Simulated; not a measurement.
A 6-atom cell of ZrSnO₄ built on the cubic fluorite structure (relaxed group P4/mmm) at its r2SCAN geometry, run in a PAW code at 4 levels of theory. No magnetic order. The prototype was imposed, so other structures may be more stable.

The PBE+SOC input:
```yaml
crystal:
  lattice:
    - [3.5953306177, 0.0, 0.0]
    - [0.0, 3.5953306177, 0.0]
    - [0.0, 0.0, 5.086435849]
  atoms:
    - { symbol: Sn, position: [0.0, 0.0, 0.0] }
    - { symbol: O, position: [0.0, 0.5, 0.7517809196] }
    - { symbol: O, position: [0.0, 0.5, 0.2482190804] }
    - { symbol: Zr, position: [0.5, 0.5, 0.5] }
    - { symbol: O, position: [0.5, 0.0, 0.2482190804] }
    - { symbol: O, position: [0.5, 0.0, 0.7517809196] }
kpoints:
  mp_grid: { grid: [8, 8, 6] }
  band_path:
    path:
      - [0.0, 0.0, 0.0]
      - [0.0, 0.5, 0.0]
      - [0.5, 0.5, 0.0]
      - [0.0, 0.0, 0.5]
      - [0.0, 0.5, 0.5]
      - [0.5, 0.5, 0.5]
    npoints: 1
hamiltonian:
  xc: pbe
scf:
  occupations: { method: fermi_dirac, width: 0.02 }
  n_extra_bands: 10
magnetization:
  noncollinear: true
  spin_orbit: true
output:
  forces: true
  stress: true
  eigenvalues: true
```

Main results, then, where recorded, the levels near the gap in eV from the Fermi energy (columns number the bands from 0), one row a point of the path (Γ, X, M, Z, R, A):
```
Crystal: 6 atoms, lattice volume = 65.749 Å³
Symmetry: 16 space group operations + 16 with time reversal
Magnetic group: BNS 123.340 (UNI 1000)
```
```
Basis set: ecut = 420 eV, 1281 PW (Γ)
k-points: 60 of 384
SCF 1 converged in 9 iterations: F = -12484.754491 eV  dr2 = 3.54e-9
Free energy (F): -12484.754491 eV
Fermi energy:    12.374201 eV
--- Forces (eV/Å), atoms counted from 1 ---
  atom   1  Sn      0.00000      0.00000      0.00000
  atom   2  O       0.00000      0.00000    -0.18078
  atom   3  O       0.00000      0.00000      0.18078
  atom   4  Zr      0.00000      0.00000      0.00000
  atom   5  O       0.00000      0.00000      0.18078
  atom   6  O       0.00000      0.00000    -0.18078
--- Stress (GPa, compression-positive) ---
        6.616181       0.000000       0.000000
        0.000000       6.616181       0.000000
        0.000000       0.000000       6.502135
  P = ⅓ Tr σ = 6.5782 GPa (65.782 kbar)
```
```tsv
band_44	band_45	band_46	band_47	band_48	band_49	band_50	band_51	band_52	band_53	band_54	band_55
-1.030	-1.030	-0.997	-0.997	-0.519	-0.519	0.406	0.406	3.450	3.450	3.831	3.831
-2.140	-2.140	-1.638	-1.638	-0.638	-0.638	3.345	3.345	3.611	3.611	3.981	3.981
-0.614	-0.614	-0.533	-0.533	-0.479	-0.479	0.501	0.501	3.929	3.929	6.027	6.027
-1.833	-1.833	-0.808	-0.808	-0.762	-0.762	2.617	2.617	3.292	3.292	3.450	3.450
-2.607	-2.607	-2.343	-2.343	-2.102	-2.102	3.634	3.634	4.135	4.135	4.475	4.475
-0.727	-0.727	-0.682	-0.682	-0.419	-0.419	3.142	3.142	4.076	4.076	4.112	4.112
```

With PBE+SOC the valence top lies at A and the conduction bottom at Γ, 0.83 eV higher; the smallest vertical gap, at Γ, is 0.93 eV.

Task: In the first input these blocks are replaced (the band path and keys that only write files left aside):
```yaml
hamiltonian:
  xc: r2scan
scf:
  occupations: { method: fixed }
  n_extra_bands: 5
```
(magnetization left out)
What comes out?

Result:
```
Basis set: ecut = 500 eV, 1675 PW (Γ)
k-points: 60 of 384
SCF 1 converged in 7 iterations: F = -12513.206970 eV  dr2 = 1.09e-8
Free energy (F): -12513.206970 eV
Fermi energy:    11.645555 eV
--- Forces (eV/Å), atoms counted from 1 ---
  atom   1  Sn      0.00000      0.00000      0.00000
  atom   2  O       0.00000      0.00000    -0.00087
  atom   3  O       0.00000      0.00000      0.00087
  atom   4  Zr      0.00000      0.00000      0.00000
  atom   5  O       0.00000      0.00000      0.00087
  atom   6  O       0.00000      0.00000    -0.00087
--- Stress (GPa, compression-positive) ---
        0.030340       0.000000       0.000000
        0.000000       0.030340       0.000000
        0.000000       0.000000       0.003215
  P = ⅓ Tr σ = 0.0213 GPa (0.213 kbar)
```
```tsv
band_22	band_23	band_24	band_25	band_26	band_27
-0.625	-0.625	-0.117	1.333	4.371	4.755
-1.802	-1.249	-0.238	4.220	4.528	4.994
-0.206	-0.119	-0.096	1.411	4.828	6.994
-1.485	-0.397	-0.397	3.579	4.189	4.372
-2.248	-1.989	-1.759	4.527	5.023	5.491
-0.324	-0.310	0.000	4.023	5.027	5.114
```
r2SCAN gives an indirect gap of 1.33 eV, from A to Γ; the least direct gap is 1.45 eV at Γ. The mean stress is close to zero (0.02 GPa).

Task: In the first input these blocks are replaced (the band path and keys that only write files left aside):
```yaml
kpoints:
  mp_grid: { grid: [4, 4, 4] }
hamiltonian:
  xc: hse06
scf:
  occupations: { method: fixed }
  n_extra_bands: 5
```
(magnetization left out)
What comes out?

Result:
```
Basis set: ecut = 420 eV, 1281 PW (Γ)
k-points: 18 of 64
SCF 1 stopped early in 4 iterations: F = -12481.768592 eV  dr2 = 4.83e-5
Exchange kernel: α = 0.2500, screened, ω = 0.2079 Å⁻¹, Wigner–Seitz truncation, v(0) = 1029.5016 eV·Å³, q-mesh 4×4×4
SCF 2 stopped early in 7 iterations: F = -12487.636533 eV  dr2 = 1.61e-6
hybrid outer 1: dexx = +3.168e-2 eV, tail = 1.18e-4 eV
SCF 3 converged in 7 iterations: F = -12487.635730 eV  dr2 = 5.61e-10
hybrid outer 2: dexx = +3.173e-6 eV, tail = 8.16e-8 eV, Δε = 3.26e-3 eV, ΔF = 4.13e-3 eV/Å
SCF 4 converged in 2 iterations: F = -12487.635729 eV  dr2 = 5.44e-10
hybrid outer 3: dexx = +3.157e-9 eV, tail = 1.29e-9 eV, Δε = 7.17e-5 eV, ΔF = 1.30e-4 eV/Å
Free energy (F): -12487.635729 eV
Fermi energy:    10.983948 eV
--- Forces (eV/Å), atoms counted from 1 ---
  atom   1  Sn      0.00000      0.00000      0.00000
  atom   2  O       0.00000      0.00000    -0.02921
  atom   3  O       0.00000      0.00000      0.02921
  atom   4  Zr      0.00000      0.00000      0.00000
  atom   5  O       0.00000      0.00000      0.02921
  atom   6  O       0.00000      0.00000    -0.02921
--- Stress (GPa, compression-positive) ---
       -2.737386       0.000000       0.000000
        0.000000      -2.737386       0.000000
        0.000000       0.000000      -2.690838
  P = ⅓ Tr σ = -2.7219 GPa (-27.219 kbar)
```
```tsv
band_22	band_23	band_24	band_25	band_26	band_27
-0.675	-0.675	-0.161	2.189	5.503	5.813
-1.943	-1.349	-0.294	5.317	5.661	6.025
-0.210	-0.188	-0.134	2.329	5.972	8.090
-1.601	-0.476	-0.476	4.499	5.218	5.503
-2.436	-2.207	-1.984	5.650	6.198	6.561
-0.409	-0.344	0.000	5.130	6.164	6.203
```
With HSE06 the valence top lies at A and the conduction bottom at Γ, 2.19 eV higher; the smallest vertical gap, at Γ, is 2.35 eV. The mean pressure at these positions is -2.7 GPa, compression counted positive. The stress of a hybrid is loosely converged here.

PBE0. Against the first input these blocks differ (the band path and keys that only write files left aside):
```yaml
kpoints:
  mp_grid: { grid: [4, 4, 4] }
hamiltonian:
  xc: pbe0
scf:
  occupations: { method: fixed }
  n_extra_bands: 5
```
(magnetization left out)

```
Basis set: ecut = 420 eV, 1281 PW (Γ)
k-points: 18 of 64
SCF 1 stopped early in 4 iterations: F = -12481.768064 eV  dr2 = 4.86e-5
SCF 2 stopped early in 7 iterations: F = -12486.986532 eV  dr2 = 3.79e-6
hybrid outer 1: dexx = +4.278e-2 eV, tail = 1.26e-4 eV
SCF 3 converged in 6 iterations: F = -12486.985913 eV  dr2 = 8.27e-10
hybrid outer 2: dexx = +3.910e-6 eV, tail = 7.50e-8 eV, Δε = 3.67e-3 eV, ΔF = 3.69e-3 eV/Å
Free energy (F): -12486.985913 eV
Fermi energy:    10.596169 eV
--- Forces (eV/Å), atoms counted from 1 ---
  atom   1  Sn      0.00000      0.00000      0.00000
  atom   2  O       0.00000      0.00000    -0.02372
  atom   3  O       0.00000      0.00000      0.02372
  atom   4  Zr      0.00000      0.00000      0.00000
  atom   5  O       0.00000      0.00000      0.02372
  atom   6  O       0.00000      0.00000    -0.02372
--- Stress (GPa, compression-positive) ---
       -2.731453       0.000000       0.000000
        0.000000      -2.731453       0.000000
        0.000000       0.000000      -2.669851
  P = ⅓ Tr σ = -2.7109 GPa (-27.109 kbar)
```
```tsv
band_22	band_23	band_24	band_25	band_26	band_27
-0.677	-0.677	-0.162	2.909	6.272	6.573
-1.949	-1.358	-0.292	6.081	6.432	6.799
-0.209	-0.180	-0.144	3.071	6.743	8.865
-1.605	-0.474	-0.474	5.254	5.983	6.270
-2.449	-2.217	-1.992	6.419	6.976	7.340
-0.401	-0.353	0.000	5.898	6.940	6.975
```

PBE0 gives an indirect gap of 2.91 eV, from A to Γ; the least direct gap is 3.07 eV at Γ. The mean pressure at these positions is -2.7 GPa, compression counted positive. (The program warns that its thresholds are loose for a hybrid's stress.)

Small level splittings and stresses of the hybrids carry the error of their coarser meshes.

Totals of different functionals, or with and without spin-orbit coupling, can't be compared.

Only the levels marked +SOC include spin-orbit coupling.

The meshes of the hybrids are coarse, so their gaps aren't converged to the digits shown.

Cost: 7 timed runs behind this (inputs of 6 atoms) took 2 to 28 s of wall time each (median 9.9 s), on 4 threads of Intel Xeon Platinum 8488C (Sapphire Rapids). Of these: PBE band structure, 2 s; r2SCAN single point, 3 s; r2SCAN relaxation, 7.9 s; PBE relaxation, 12 s; PBE0 single point, 26 s; HSE06 single point, 28 s. Launch command: `dft run input.yaml --threads 4 --pin off --max-ram 6451MiB --backend cpu --events-out ev --progress --plain --runs-dir out`. Each time covers all that its run computed. The hosts were shared with other jobs. The program was a development build.
